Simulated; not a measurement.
## Charge transition levels of Ge started on a N site in β-Si3N4 (first site at 0.700, 0.670, 0.417 in fractions of the cell)

Supercell of 42 atoms (a = 7.625 Å, b = 7.625 Å, c = 8.731 Å, α = 90.00°, β = 90.00°, γ = 120.00°), the single k point (¼, ¼, ¼) without its symmetry partners, the program with PAW and plane waves, without spin–orbit coupling. Each charge state was relaxed with PBEsol; other functionals are single points on PBEsol atoms; where several starts ran, each row takes the lowest. The valence top and gap of the host come from its small cell on a dense mesh, with the band extrema sought between the mesh points, lined up by the mean potential. Energies hold the monopole and alignment terms (assumed dielectric constant 8) and put the Fermi level at the host's valence top.

PBEsol (host gap 4.19 eV):

```tsv
charge	energy less that of q = +1 (eV)	moment (μB)	nearest atoms to the placed atom or the middle of the vacant sites (Å)
+1	0.000	0 (no spin)	Si 2.15, Si 2.15, Si 2.20, N 2.72
0	0.845	1.0	Si 2.28, Si 2.30, Si 2.33, N 2.65
−1	3.827	0 (no spin)	Si 2.10, Si 2.10, Si 2.12, Si 2.40
```

Where do the PBEsol transition levels lie? A level (q/q′) is [E(q′) − E(q)]/(q − q′).

Among the charges computed, from the valence top: (+1/0) at 0.84 eV; (0/−1) at 2.98 eV.

HSE06 (host gap 5.76 eV):

```
charge  energy less that of q = +1 (eV)  moment (μB)  nearest atoms to the placed atom or the middle of the vacant sites (Å)
    +1                            0.000  0 (no spin)                                       Si 2.15, Si 2.15, Si 2.20, N 2.72
    −1                            5.532  0 (no spin)                                      Si 2.10, Si 2.10, Si 2.12, Si 2.40
```

Where do the HSE06 transition levels lie? A level (q/q′) is [E(q′) − E(q)]/(q − q′).

Among the charges computed, from the valence top: (+1/−1) at 2.77 eV, across charges that are missing here (it is a level only if those are never the lowest).

r²SCAN (host gap 4.98 eV):

```
charge  energy less that of q = 0 (eV)  moment (μB)  nearest atoms to the placed atom or the middle of the vacant sites (Å)
     0                           0.000          1.0                                       Si 2.28, Si 2.30, Si 2.33, N 2.65
    −1                           3.081  0 (no spin)                                      Si 2.10, Si 2.10, Si 2.12, Si 2.40
```

Where do the r²SCAN transition levels lie? A level (q/q′) is [E(q′) − E(q)]/(q − q′).

Among the charges computed, from the valence top: (0/−1) at 3.08 eV.

Each state relaxed from few starts and may have missed a lower structure; the structure can change with the charge, also beyond the atoms listed.

In PBEsol, Ge on the N site is amphoteric: the donor level lies low in the gap and the acceptor level high, with the neutral, spin-carrying state lowest over the wide range between them. Ge brings one valence electron fewer than N, so the neutral centre has an odd count, and capturing an electron restores that of the replaced atom. Ge–Si states are also less strongly bound than the N 2p states at the valence top, which probably explains why they fall within the gap.

The Ge–Si contacts lengthen from the positive to the neutral state, but the three shortest contract again in the negative one, where a fourth Si lies at 2.40 Å, a normal single-bond length. This suggests that the second electron enters a rearranged Ge–Si bonding framework rather than simply filling an unchanged dangling orbital. With both PBEsol levels far from the band edges that would supply carriers, the centre should act as a deep trap, not a shallow dopant. Whether Ge would choose this site over the isovalent Si site remains open.

Wall-clock times, where recorded: PBEsol single point (5 runs, 2 to 42 atoms), 1.9 to 6.9 s each on 7 to 8 threads, plus one NVIDIA GB300 GPU for one of the runs; r2SCAN single point (6 runs, 2 to 42 atoms), 2.2 to 27 s each on 2 to 8 threads; HSE06 single point (5 runs, 2 to 42 atoms), 33 to 48 s each on 2 to 7 threads; PBEsol relaxation (2 runs, 42 atoms), 22 s to 2 min each on 7 threads. They ran on 2 to 8 threads of Arm Neoverse V2 (where recorded), plus one NVIDIA GB300 GPU for one of the runs. The times give a sense of scale, and aren't a controlled comparison. Some machines were shared with other jobs. The program was a development build.
